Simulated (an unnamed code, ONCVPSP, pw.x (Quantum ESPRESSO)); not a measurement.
# From atom to crystal: ONCV potential for Si

* Element: silicon
* Generator: ONCVPSP 4.0.1.1 (patched build)
* Type: optimised norm-conserving Vanderbilt (ONCV)
* Functional: PBE
* Relativity: scalar-relativistic
* Frozen core: [Ne]
* Valence charge: 4
* Reference configuration: 3s2 3p1 (charge +1)
* Partial waves: 3s: rc 1.50 bohr, ncon 4, nbas 9, qcut 4.2 1/bohr, 1 projector; 3p: rc 2.30 bohr, ncon 4, nbas 9, qcut 3 1/bohr, 1 projector; d scattering state at 0.37 Ha: rc 2.50 bohr, ncon 3, nbas 6, qcut 3.7 1/bohr, 3 projectors, debl 1.3 Ha
* Local potential: polynomial inside 1.50 bohr (lpopt 4, dvloc0 4 Ha)
* Core correction: polynomial model core, fcfact 0.4

In the d channel the program set the typed energies aside and used 0.050, 1.350, 2.650 Ha.

Crystal test: diamond Si in pw.x 7.5, no spin, 8³ k-points, Fermi–Dirac smearing 0.01 Ry, cutoffs 50/200 Ry. The reference is all-electron LAPW (unnamed code) with the same functional, mesh and smearing; V0 and B0 come from Birch–Murnaghan fits to the pressures at five volumes. Errors are pseudo minus all-electron; Δ is the rms difference of the E(V) curves that follow from these fits, minima aligned, over ±6 % about the mean V0. Mesh and smearing are coarse, so the numbers serve the comparison and aren't converged zero-temperature values; the lattice is a test structure that the element need not adopt.

All-electron: a0 = 5.469 Å (V0 = 20.45 Å³/atom), B0 = 88.5 GPa.

Q: How far does the potential miss the all-electron equation of state?

A: mean pressure error (GPa): -2.00; a0 (Å): 5.428; a0 error (%): -0.76; B0 error (%): +2.7; Δ (meV/atom): 9.1. The largest radius (2.50 bohr) exceeds half the bond length (2.24 bohr), so the spheres overlap, which is one possible source of error among others. This is a poor potential for the solid.

```tsv
V (Å³/atom)	P all-electron (GPa)	P pseudo (GPa)
19.440	5.01	2.68
19.951	2.31	0.17
20.463	-0.05	-2.03
20.975	-2.12	-3.96
21.486	-3.93	-5.63
```

Q: At the middle volume, how do free energy and pressure move when the wave cutoff is lowered (ecutrho kept at four times it)?

A:

```
cutoff (Ry)  shift of F (meV/atom)  shift of P (GPa)
         22                  +11.6             +0.11
         30                   +6.9             +0.08
         40                   +1.4             +0.10
```

The run at the middle volume (29 k-points, 9 iterations) took about 18 s on one core of a shared host (Neoverse-N1, 64 threads, 124 GiB, load 55).
